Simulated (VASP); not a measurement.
A run of VASP 6.6.1:

INCAR

```
PREC     = Accurate       # precision mode
ENCUT    = 520            # plane-wave cutoff, eV
EDIFF    = 1E-6           # SCF threshold, eV
ISMEAR   = 0              # smearing method
SIGMA    = 0.05           # smearing width, eV
LREAL    = F              # projectors in reciprocal space
LASPH    = T              # aspherical terms in the spheres
NELM     = 80             # most SCF steps
ALGO     = Normal         # electronic algorithm
ISIF     = 2              # what is computed and relaxed
LWAVE    = F              # write WAVECAR
LCHARG   = F              # write CHGCAR
GGA      = PS             # functional
NBANDS   = 18             # bands
```

Contents of KPOINTS:

```
regular mesh
0
Gamma
  10 10 6
```

Contents of POSCAR:

```
PdS2
1.0
    3.5682045116      0.0000000000      0.0000000000
   -1.7841022558      3.0901557529      0.0000000000
    0.0000000000      0.0000000000      4.4714261102
Pd S
1 2
Direct
    0.0000000000      0.0000000000      0.0000000000
    0.3333333333      0.6666666667      0.2697236186
    0.6666666667      0.3333333333      0.7302763814
```

Potentials or basis: VASP PAW PBE potentials, release 64 (Pd, S).

Command:

```console
$ cat potpaw_PBE.64/Pd/POTCAR potpaw_PBE.64/S/POTCAR > POTCAR
$ mpirun -np 1 vasp_std > vasp.out
```

Hardware: 1 thread of Intel(R) Xeon(R) 6975P-C (Granite Rapids) (shared host).

Q: Estimate the wall time of this run.

A: Run time: 22 s on 1 thread of Intel(R) Xeon(R) 6975P-C (Granite Rapids) (shared host), peak memory 0.21 GiB. Counts: scf iterations 13, k points 72.
